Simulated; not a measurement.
Calculated with an electronic-structure code: LaBSb, relaxation

The command:

```bash
dft run input.yaml --threads 2 --pin off --max-ram 3584MiB --backend cpu --events-out ev --progress --plain --runs-dir out
```

The input file (plane waves):

```yaml
crystal:
  lattice:
    - [3.90384671, 0.0246966, -0.0388324]
    - [0.0246966, 4.04326619, 0.042226]
    - [-0.07915134, 0.08606926, 8.0358401]
  atoms:
    - { symbol: La, position: [0.014178, 0.490831, 0.287042] }
    - { symbol: La, position: [0.474428, 0.013719, 0.705854] }
    - { symbol: Sb, position: [0.968468, 0.990811, 0.002818] }
    - { symbol: Sb, position: [0.550175, 0.501932, 0.988413] }
    - { symbol: B, position: [0.005436, 0.499181, 0.656104] }
    - { symbol: B, position: [0.493465, 0.956716, 0.357631] }
kpoints:
  mp_grid: { grid: [5, 5, 3], shift: [0.0, 0.5, 0.0] }
magnetization:
  spin_polarized: false
scf:
  occupations: { method: fermi_dirac, width: 0.0486 }
  lower_state_search: "off"
hamiltonian:
  pseudopotentials: { kind: paw }
  xc: r2scan
basis:
  ecutwfc: 500
  fft_grid_basis: typed
relax:
  max_steps: 40
  f_tol: 0.03
output:
  forces: true
  stress: true
  eigenvalues: true
  bader: false
  populations: true
  elf: true
  write_potential: true
  volumetric_format: npy
  dos:
    e_range: [-12, 8]
    de: 0.05
    projected: { site_lists: { B: [B], La: [La], Sb: [Sb] } }
  write_density: true
checkpoint:
  read: saved_state
```

Origin of the cell: a known structure type with other elements, at an estimated volume, so it need not be a known compound.

The saved state is a converged single point of the same cell.

Steps:

```tsv
step	ΔF (meV/atom)	max force component (eV/Å)	SCF iterations	step was
1	0.0	4.046	6	accepted
2	-238.6	1.201	7	accepted
3	-277.6	0.432	6	accepted
4	-285.8	0.080	6	accepted
5	-286.6	0.044	8	accepted
6	-287.0	0.021	7	accepted
```

Before:

Space group P1 (No. 1); the run's cell has a = 3.904 Å, b = 4.044 Å, c = 8.037 Å, α = 88.79°, β = 91.13°, γ = 89.29°. Shortest distances: Sb–Sb 2.58 Å, B–La 2.69 Å, La–Sb 2.98 Å, B–Sb 3.24 Å, B–B 3.56 Å.

After:

Space group P-1 (No. 2); the run's cell has a = 3.904 Å, b = 4.044 Å, c = 8.037 Å, α = 88.79°, β = 91.13°, γ = 89.29°. Shortest distances: B–La 2.78 Å, Sb–Sb 2.78 Å, B–Sb 3.11 Å, La–Sb 3.21 Å.

```yaml
crystal:
  lattice:
    - [3.90385, 0.02470, -0.03883]
    - [0.02470, 4.04327, 0.04223]
    - [-0.07915, 0.08607, 8.03584]
  atoms:
    - { symbol: La, position: [0.00465, 0.49031, 0.32901] }
    - { symbol: La, position: [0.49750, 0.99407, 0.67024] }
    - { symbol: Sb, position: [0.00257, 0.99590, 0.01497] }
    - { symbol: Sb, position: [0.49911, 0.48854, 0.98431] }
    - { symbol: B, position: [0.99581, 0.49476, 0.67910] }
    - { symbol: B, position: [0.50651, 0.98962, 0.32023] }
```

```
Free energy lowered by  : 287.0 meV/atom
Final pressure          : 10.04 GPa
Relaxation steps listed : 6
Gap on the mesh         : none (metal)
```

Caveats: no spin-orbit coupling, though heavy elements are present; the SCF threshold is looser than advised for a stress; the k mesh is coarse if the cell is a metal.

It ran for 170 s of wall time on 2 CPU thread(s) of a shared host, from a saved density.
